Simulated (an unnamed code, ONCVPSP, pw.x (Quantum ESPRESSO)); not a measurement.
# antimony: does the ONCV potential hold in the solid?

```
Element                 : antimony (Sb)
Generator               : ONCVPSP 4.0.1.1 (patched build)
Type                    : optimised norm-conserving Vanderbilt (ONCV)
Functional              : LDA (Perdew-Wang 92)
Relativity              : scalar-relativistic
Frozen core             : [Ar] 3d10 4s2
Valence charge          : 21
Reference configuration : 4p6 4d10 5s2 5p2 (charge +1)
Partial waves           : 5s: rc 2.00 bohr, ncon 5, nbas 9, qcut 2.9 1/bohr, 2 projectors, debl 3.6 Ha; 4p+5p: rc 1.55 bohr, ncon 5, nbas 8, qcut 7.7 1/bohr, 2 projectors; 4d: rc 1.35 bohr, ncon 5, nbas 9, qcut 9.6 1/bohr, 2 projectors, debl 2.1 Ha
Local potential         : polynomial inside 1.25 bohr (lpopt 5, dvloc0 6 Ha)
Core correction         : none
```

Crystal test: diamond Sb in pw.x 7.5, no spin, 8³ k-points, Fermi–Dirac smearing 0.01 Ry, cutoffs 145/580 Ry. The reference is all-electron LAPW (unnamed code) with the same functional, mesh and smearing; V0 and B0 come from Birch–Murnaghan fits to the pressures at five volumes. Errors are pseudo minus all-electron; Δ is the rms difference of the E(V) curves that follow from these fits, minima aligned, over ±6 % about the mean V0. Mesh and smearing are coarse, so the numbers serve the comparison and aren't converged zero-temperature values; the lattice is a test structure that the element need not adopt.

All-electron: a0 = 6.821 Å (V0 = 39.67 Å³/atom), B0 = 37.1 GPa.

How far does the potential miss the all-electron equation of state?

mean pressure error (GPa): +0.03; a0 (Å): 6.823; a0 error (%): +0.02; B0 error (%): +0.2; Δ (meV/atom): 0.2.

```csv
V (Å³/atom),P all-electron (GPa),P pseudo (GPa)
37.726,2.06,2.10
38.719,0.94,0.97
39.712,-0.04,-0.01
40.705,-0.91,-0.89
41.698,-1.67,-1.66
```

At the middle volume, how do free energy and pressure move when the wave cutoff is lowered (ecutrho kept at four times it)?

```csv
cutoff (Ry),shift of F (meV/atom),shift of P (GPa)
65,+4162.6,-92.81
87,+136.4,-5.75
116,+14.3,-0.23
```

Input at the middle volume:

```
&control
  calculation='scf', prefix='x', pseudo_dir='./', outdir='./tmp', tstress=.true., disk_io='none'
/
&system
  ibrav=0, nat=2, ntyp=1, ecutwfc=145, ecutrho=580, nbnd=32,
  occupations='smearing', smearing='fd', degauss=0.01
/
&electrons
  conv_thr=1e-09, mixing_beta=0.4, electron_maxstep=70
/
ATOMIC_SPECIES
Sb 1.0 Sb.UPF
CELL_PARAMETERS angstrom
  0.00000000 3.41172423 3.41172423
  3.41172423 0.00000000 3.41172423
  3.41172423 3.41172423 0.00000000
ATOMIC_POSITIONS crystal
Sb 0.0000 0.0000 0.0000
Sb 0.2500 0.2500 0.2500
K_POINTS automatic
8 8 8 0 0 0
```

```bash
pw.x < Sb.scf.in > Sb.scf.out
```

Lines of the output:

```
Message from routine setup:
     using ibrav=0 with symmetry is DISCOURAGED, use correct ibrav instead
     lattice parameter (alat)  =       9.1178  a.u.
     unit-cell volume          =     535.9797 (a.u.)^3
     number of electrons       =        42.00
     number of Kohn-Sham states=           32
     kinetic-energy cutoff     =     145.0000  Ry
     charge density cutoff     =     580.0000  Ry
     scf convergence threshold =      1.0E-09
     Exchange-correlation= SLA  PW   NOGX NOGC
     number of k points=    29  Fermi-Dirac smearing, width (Ry)=  0.0100
     iteration #  1     ecut=   145.00 Ry     beta= 0.40
     total energy              =    -760.24980355 Ry
     estimated scf accuracy    <       2.94045352 Ry
     iteration #  2     ecut=   145.00 Ry     beta= 0.40
     total energy              =    -760.61148054 Ry
     estimated scf accuracy    <       0.13189164 Ry
     iteration #  3     ecut=   145.00 Ry     beta= 0.40
     total energy              =    -760.64439134 Ry
     estimated scf accuracy    <       0.00709966 Ry
     iteration #  4     ecut=   145.00 Ry     beta= 0.40
     total energy              =    -760.64498075 Ry
     estimated scf accuracy    <       0.00008341 Ry
     iteration #  5     ecut=   145.00 Ry     beta= 0.40
     total energy              =    -760.64499228 Ry
     estimated scf accuracy    <       0.00001038 Ry
     iteration #  6     ecut=   145.00 Ry     beta= 0.40
     total energy              =    -760.64499408 Ry
     estimated scf accuracy    <       0.00000865 Ry
     iteration #  7     ecut=   145.00 Ry     beta= 0.40
     total energy              =    -760.64499399 Ry
     estimated scf accuracy    <       0.00000117 Ry
     iteration #  8     ecut=   145.00 Ry     beta= 0.40
     total energy              =    -760.64499431 Ry
     estimated scf accuracy    <          7.2E-09 Ry
     iteration #  9     ecut=   145.00 Ry     beta= 0.40
     total energy              =    -760.64499431 Ry
     estimated scf accuracy    <          6.1E-09 Ry
     iteration # 10     ecut=   145.00 Ry     beta= 0.40
     the Fermi energy is     7.6005 ev
!    total energy              =    -760.64499431 Ry
     estimated scf accuracy    <          2.5E-11 Ry
     smearing contrib. (-TS)   =      -0.00668953 Ry
     The total energy is F=E-TS. E is the sum of the following terms:
     one-electron contribution =    -631.53002678 Ry
     hartree contribution      =     303.79039861 Ry
     xc contribution           =     -64.43346006 Ry
     ewald contribution        =    -368.46521655 Ry
     convergence has been achieved in  10 iterations
          total   stress  (Ry/bohr**3)                   (kbar)     P=       -0.15
     Message from routine punch:
     Nothing written, as per user request (disk_io='none')
```

The run at the middle volume (29 k-points, 10 iterations) took about 8.2 min on one core of a shared host (Neoverse-N1, 64 threads, 124 GiB, load 51).
